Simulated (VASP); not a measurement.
Crystal: LuSb.

```
CELL_PARAMETERS angstrom
0.00000 3.56296 3.06312
3.56296 0.00000 3.06312
3.56296 3.56296 0.00000
ATOMIC_POSITIONS crystal
Lu 0.00000 0.00000 0.00000
Sb 0.25000 0.25000 0.25000
```

The cell was built by a generator and needn't be a form met in nature.

The cell isn't the ideal one: epitaxial_xy strain +4.7%.

Base run:

| Quantity | Value |
| --- | --- |
| Program | VASP 6.6.1 |
| Functional | PBE |
| Potentials or basis | VASP PAW PBE potentials, release 64 (Lu, Sb) |
| Cutoff | 520 eV |
| k mesh | 6 × 6 × 6 |
| Occupations | fermi-dirac, width 0.02 eV |
| Spin | no spin polarisation |

Its results: band gap on the k mesh 1.18 eV, direct; pressure 0.6 GPa.

Q: The run is repeated on the same cell with these changes: functional from PBE to r2SCAN; occupations from fermi-dirac, width 0.02 eV to gaussian, width 0.01 eV. What comes out?

A: Band gap on the k mesh 1.48 eV, direct; pressure 0.1 GPa.

Caveats: spin-orbit coupling is left out, which moves the levels of the heavy elements; the PAW data sets were made with another functional, which shifts forces and pressure a little (some runs).

A k mesh can miss the band edges.

Wall-clock times with 2 atoms in the input: PBE single point, 22 s; r2SCAN single point, 78 s. They ran on one MPI rank of Intel Xeon 6975P-C (Granite Rapids). Launch command: `mpirun -np 1 vasp_std > vasp.out`. Each time covers all that its run computed. The hosts were shared with other jobs, which can slow a run.
